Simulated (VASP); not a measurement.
# Settings for C₂H₂F₄: constrained molecular dynamics

C₂H₂F₄, molecule in box, 8 atoms in the cell. PBE, constrained or biased molecular dynamics; PAW potentials F, C, H (PBE set). VASP 6.6.1.

Wanted: energy drift within 1 meV/atom/ps; energy fluctuation within 1 meV/atom.

Held coordinates: all bonds to hydrogen; Force field (from an earlier run): trained on the fly.

POSCAR:
```
HCF2
   1.00000000000000
     9.0000000000000000    0.0000000000000000    0.0000000000000000
     0.0000000000000000    9.0000000000000000    0.0000000000000000
     0.0000000000000000    0.0000000000000000    8.5000000000000000
  F               C               H
     4     2     2
Direct
     0.3944334218172870    0.3544506128908315    0.5966721168325057
     0.6226811832998078    0.5670703764258818    0.6330660447527440
     0.5805000793263850    0.6455455225256853    0.3914938123320389
     0.4075025802725823    0.6667486509146878    0.5737978182281008
     0.4596538328478383    0.4255932989412291    0.4686792550314963
     0.5175098663657675    0.5772802083289408    0.5188125045309896
     0.5531638155122581    0.3581469143414069    0.4255237836151244
     0.3760663305580815    0.4409199656313288    0.3756017146770029
```

## Time step (fs)

| Time step (fs) | Energy drift (meV/atom/ps) | Energy fluctuation (meV/atom) | Time (s) |
|---|---|---|---|
| 4 | 0.0 | 0.8 | 4.9 |
| 3 | 0.0 | 0.3 | 6.3 |
| 2 | 0.0 | 0.1 | 9.9 |
| 1.5 | 0.0 | 0.1 | 11 |
| 1 | 0.0 | 0.0 | 16 |
| 0.5 (reference) | 0.0 | 0.0 | 30 |

## Question

The rows run from the loosest to the tightest. For each series: choose the loosest value from which every tighter one stays within half of the tolerance.

## Answer

- Time step (fs): 3

## All choices together

| Input | Energy drift (meV/atom/ps) | Energy fluctuation (meV/atom) | Time (s) |
|---|---|---|---|
| no constraints at a long step (naive) | no result | no result | 1.2 |
| chosen settings | 0.0 | 0.3 | 6.3 |
| reference settings throughout | 0.0 | 0.0 | 30 |

The tolerance is met.

## The input

INCAR:
```
PREC = Normal ; ENCUT = 400
ISYM = 0 ; ISMEAR = 0
SIGMA = 0.05 ; LWAVE = False
LCHARG = False ; ML_LMLFF = True
ML_MODE = run ; NWRITE = 0
IBRION = 0 ; ISIF = 2
TEBEG = 300 ; POTIM = 3.0
RANDOM_SEED = 116593 0 0 ; MDALGO = 1
ANDERSEN_PROB = 0.0 ; SHAKETOL = 1E-6
NSW = 3330 ; ML_OUTBLOCK = 10
```

KPOINTS:
```
k-points
0
Gamma
  1 1 1
```

ICONST:
```
R 5 8 0
R 5 7 0
```

Commands:
```
cat potpaw_PBE.64/F/POTCAR potpaw_PBE.64/C/POTCAR potpaw_PBE.64/H/POTCAR > POTCAR
cp ../ML_FF ML_FF
cp ../POSCAR.min POSCAR
mpirun -np 4 vasp_gam > vasp.out
```

Limits: ML_FF is the force field of an earlier training run on this subject; POSCAR.min is its relaxed minimum; no thermostat acts, so the chosen run averages 190 K and not 300 K; forces come from a force field fitted to DFT on this subject alone.

The chosen input took VASP 6.6.1 6.3 s on 4 cores (Intel Xeon Platinum 8259CL @ 2.50GHz (Skylake/Cascade Lake)), a shared host.
